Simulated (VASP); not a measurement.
Wanted: the native input for a VASP 6.6.1 run.

```
Task                   : single point
Functional             : PBE
Potentials or basis    : VASP PAW PBE potentials, release 64 (Ba_sv, O)
Cutoff                 : 520 eV
k mesh                 : 6 × 6 × 6
Occupations            : fermi-dirac, width 0.02 eV
Spin                   : no spin polarisation
Dipole correction      : no
Further INCAR settings : ALGO = Normal; EDIFF = 1e-07; NBANDS = 24
```

The structure of BaO lies in POSCAR:

```
BaO
1.0
    4.6495099951      0.0000000000      0.0000000000
   -2.3247549976      4.0265937709      0.0000000000
    0.0000000000      0.0000000000      5.5792976918
Ba O
2 2
Direct
    0.3333333333      0.6666666667      0.2500000000
    0.6666666667      0.3333333333      0.7500000000
    0.6666666667      0.3333333333      0.2500000000
    0.3333333333      0.6666666667      0.7500000000
```

The cell was built by a generator and needn't be a form met in nature.

The cell isn't the ideal one: biaxial_xy strain +2.5%.

One way to write it, as run:

INCAR

```
PREC = Accurate
ENCUT = 520
EDIFF = 1E-7
ISMEAR = -1
SIGMA = 0.02
LREAL = False
LASPH = True
NELM = 100
ALGO = Normal
ISIF = 2
LWAVE = False
LCHARG = True
GGA = PE
LELF = True
LVHAR = True
NBANDS = 24
```

KPOINTS

```
Automatic mesh
0
Gamma
  6 6 6
```

Potentials or basis: VASP PAW PBE potentials, release 64 (Ba_sv, O).

Launch:

```bash
$ cat potpaw_PBE.64/Ba_sv/POTCAR potpaw_PBE.64/O/POTCAR > POTCAR
$ mpirun -np 1 vasp_std > vasp.out
```

It gave:

```yaml
Pressure: -0.6 GPa
Band_gap_on_the_k_mesh: 2.16 eV, direct
```

Caveat: spin-orbit coupling is left out, which moves the levels of the heavy elements.

It took 39 s on 1 thread of Intel(R) Xeon(R) 6975P-C (Granite Rapids), on a shared host, peak memory 0.24 GiB.
